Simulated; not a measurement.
From three elastic constants to directional properties of AlN

The calculation used an electronic-structure code, DFT PBE0, scalar-relativistic, plane waves, PAW. Cutoff 420 eV, 8×8×8 k-points (Γ-centred), fixed occupations. No spin polarisation.

The cell is fixed (symmetry leaves no force on the atoms) and stands under 0.1 GPa:
```cif
data_structure
_symmetry_space_group_name_H-M 'P 1'
_symmetry_Int_Tables_number 1
_cell_length_a 2.8494
_cell_length_b 2.8494
_cell_length_c 2.8494
_cell_angle_alpha 60.000
_cell_angle_beta 60.000
_cell_angle_gamma 60.000
_cell_volume 16.36
loop_
_atom_site_label
_atom_site_type_symbol
_atom_site_fract_x
_atom_site_fract_y
_atom_site_fract_z
_atom_site_occupancy
Al1 Al 0.00000 0.00000 0.00000 1
N1 N 0.50000 0.50000 0.50000 1
```

The cell is the ideal cubic rocksalt prototype; this isn't the usual structure of the compound.

With ions relaxed, on the cubic axes: C11 = 480.2, C12 = 182.7, C44 = 335.6 GPa. The density is 4.161 g/cm³.

Question: Is the crystal stable against strain, and how anisotropic is it?

Answer: Born's conditions hold: C11 + 2C12 = 845.5, C11 − C12 = 297.5 and C44 = 335.6 GPa are all positive. B = (C11 + 2C12)/3 = 281.8 GPa. The two shear moduli are C44 and C′ = (C11 − C12)/2 = 148.8 GPa, so Zener's ratio is A = C44/C′ = 2.26: the tetragonal shear C′ is the soft one, as in many fcc and bcc metals and zincblende crystals. The Cauchy pressure C12 − C44 is -153.0 GPa; it would vanish for pair forces between atoms on inversion centres at zero pressure, and a negative value is usual with directional bonding, though many-body forces give one in some ionic oxides too.

Question: Give the sound speeds along the three symmetry directions.

Answer: The Christoffel equation gives ρv² for each branch:
```csv
direction,branch,ρv²,GPa,v (m/s)
[100],L,C11,480.2,10743
[100],T (×2),C44,335.6,8982
[110],L,(C11 + C12 + 2C44)/2,667.1,12662
[110],"T, u ∥ [001]",C44,335.6,8982
[110],"T, u ∥ [1-10]",(C11 − C12)/2,148.8,5979
[111],L,(C11 + 2C12 + 4C44)/3,729.4,13240
[111],T (×2),(C11 − C12 + C44)/3,211.1,7122
```

Question: How does Young's modulus depend on direction?

Answer: Inverting gives S11 = 2.635, S12 = -0.726, S44 = 2.979 TPa⁻¹. Along a unit vector (l, m, n), 1/E = S11 − 2(S11 − S12 − S44/2)(l²m² + m²n² + n²l²), where the last bracket is 0, 1/4 and 1/3 for [100], [110] and [111]: E = 380, 588 and 721 GPa. With A > 1 the body diagonal is stiffest. For a film on (001), the biaxial modulus is C11 + C12 − 2C12²/C11 = 524 GPa and the normal strain is −2C12/C11 = -0.76 times the in-plane one.

Cost: 2 runs of about 1.9 core-minutes in all, on Intel Xeon 6975P-C (Granite Rapids) (shared hosts).

The crystal is stiffest along the body diagonal and most compliant along the cube axes, although the Al–N bonds lie on those axes. In rocksalt, central forces between nearest neighbours resist axial strain but contribute nothing to C44 at zero pressure. The large C44 must therefore come from longer-range electrostatics, second neighbours and non-central forces. The Coulomb energy of a rocksalt lattice raises C44 and lowers C′, so the strongly charged ions probably account for much of the anisotropy. Rocksalt transition-metal nitrides such as TiN often show the opposite order, because p–d σ bonds stiffen the cube axes; Al has no valence d shell to do this. The negative Cauchy pressure shows that pair forces alone are insufficient, but it can't separate covalent bond bending from a many-body response of the nitride ion. The positive elastic moduli establish stability only against small homogeneous strains, not against finite-wavevector phonons or transformation to wurtzite.
